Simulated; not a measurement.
Computed with an electronic-structure code, DFT PBE, scalar-relativistic, plane waves, PAW. All cells share a 420 eV cutoff and Γ-centred k meshes spaced about 0.3 Å⁻¹ or finer (0.25 for metals, 2π included). Collinear spin where magnetic atoms keep a moment.

Structures of MnBr4, relaxed with PBE:

A. (ferromagnetic moments up to 3.0 μB)

```cif
data_structure
_symmetry_space_group_name_H-M 'Cmmm'
_symmetry_Int_Tables_number 65
_cell_length_a 8.6607
_cell_length_b 10.5790
_cell_length_c 3.5934
_cell_angle_alpha 90.000
_cell_angle_beta 90.000
_cell_angle_gamma 90.000
_cell_volume 329.24
loop_
_atom_site_label
_atom_site_type_symbol
_atom_site_symmetry_multiplicity
_atom_site_Wyckoff_symbol
_atom_site_fract_x
_atom_site_fract_y
_atom_site_fract_z
_atom_site_occupancy
Mn1 Mn 2 c 0.50000 0.00000 0.50000 1
Br1 Br 4 h 0.77588 0.00000 0.50000 1
Br2 Br 4 i 0.50000 0.83427 0.00000 1
```

B. (ferromagnetic moments up to 2.7 μB)

```cif
data_structure
_symmetry_space_group_name_H-M 'P-43m'
_symmetry_Int_Tables_number 215
_cell_length_a 5.9761
_cell_length_b 5.9761
_cell_length_c 5.9761
_cell_angle_alpha 90.000
_cell_angle_beta 90.000
_cell_angle_gamma 90.000
_cell_volume 213.43
loop_
_atom_site_label
_atom_site_type_symbol
_atom_site_symmetry_multiplicity
_atom_site_Wyckoff_symbol
_atom_site_fract_x
_atom_site_fract_y
_atom_site_fract_z
_atom_site_occupancy
Mn1 Mn 1 a 0.00000 0.00000 0.00000 1
Br1 Br 4 e 0.21949 0.21949 0.21949 1
```

With PBE the energies per atom relative to A are: B +33 meV.

Task: Does r2SCAN, as single points on these cells at 500 eV, keep the order?

Result: The order stays A < B.

| cell | group | coarse PBE screen (meV/atom, to 10) | PBE, fine mesh (meV/atom) | r2SCAN at the PBE cell (meV/atom) | r2SCAN pressure (GPa) | gap PBE (eV) | gap r2SCAN (eV) |
| --- | --- | --- | --- | --- | --- | --- | --- |
| A | Cmmm | 0 | 0 | 0 | -0.1 | 0.00 | 0.00 |
| B | P-43m | 20 | 33 | 96 | -0.2 | 0.00 | 0.00 |

Energies count from A, gaps are read on the mesh, and pressure is positive in compression.

No dispersion correction is applied, so the spacing and binding between layers, chains or molecules are poorly described (Cmmm, P-43m), and this can change margins and order among such cells. No Hubbard U is applied to the open shell of Mn. In such compounds a missing gap is often an artefact of a semilocal functional without U, since the open shell pins the Fermi level. Cells relaxed within their symmetry can be saddle points.

Wall times, where recorded: PBE cell relaxation (2 runs, 5 atoms), 1.7 to 2.8 min each on 1 to 4 threads; r2SCAN single point (2 runs, 5 atoms), 2.7 to 6.1 min each on one thread; PBE phonon run, 14 min on 3 threads. They ran on Arm Neoverse N1. Launch command of the longest: `dft run input.yaml --threads 3 --pin off --max-ram 7680MiB --backend cpu --events-out ev --progress --plain --runs-dir out`. This isn't a like-for-like benchmark. The hosts were shared, so the times are rough. The program was a development build.
